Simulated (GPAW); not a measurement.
# NbW in GPAW: convergence with smearing width (eV)

The system is NbW.

```
Nb W
1.0
     2.80065    0.00000    0.00000
    -1.40033    2.42543    0.00000
     0.00000    0.00000    3.99328
Nb W
1 1
Direct
  0.33333 0.66667 0.00000
  0.66667 0.33333 0.50000
```

The cell was built by a generator and needn't be a form met in nature.

- Program: GPAW 26.7.0
- Task: convergence study
- Functional: PBE
- Potentials or basis: GPAW PAW data sets (gpaw-data 1.2.1)
- Cutoff: 600 eV
- Basis: pw
- k mesh: 8 × 8 × 5
- Occupations: gaussian, width 0.5 eV
- Spin: no spin polarisation

These are the settings of the first run; the series varies smearing width (eV), with any setting tied to it.

Hardware: 1 thread of Arm Neoverse V1, on a shared host.

Problem. The values tried are 0.5, 0.3, 0.2, 0.15, 0.1, 0.05, 0.025, 0.01, loosest first. From which on does the energy stay within 1 meV/atom of the tightest run that finished?

Solution. From 0.15 on.

```tsv
smearing width (eV)	energy less the tightest run, at zero smearing (meV/atom)	pressure (GPa)	SCF cycles	CPU time (s)	peak memory (GiB)
0.5	3.54	85.54	10	14	0.16
0.3	-0.67	85.04	10	14	0.16
0.2	-1.23	85.03	10	14	0.16
0.15	-0.89	85.07	10	14	0.16
0.1	-0.40	85.15	10	14	0.16
0.05	-0.12	85.34	10	14	0.16
0.025	-0.05	85.51	10	14	0.16
0.01	0.00	85.63	10	14	0.16
```

Not settled before the last step: the pressure (to 0.1 GPa). Narrower smearing needs a denser k mesh, so at a fixed mesh the narrowest width isn't the most accurate. The tightest run that finished is the yardstick and may itself not be fully converged.

Caveat, for the tightest run too: the pressure on the cell as given is tens of GPa. Spin-orbit coupling is left out, which matters for the levels of W.
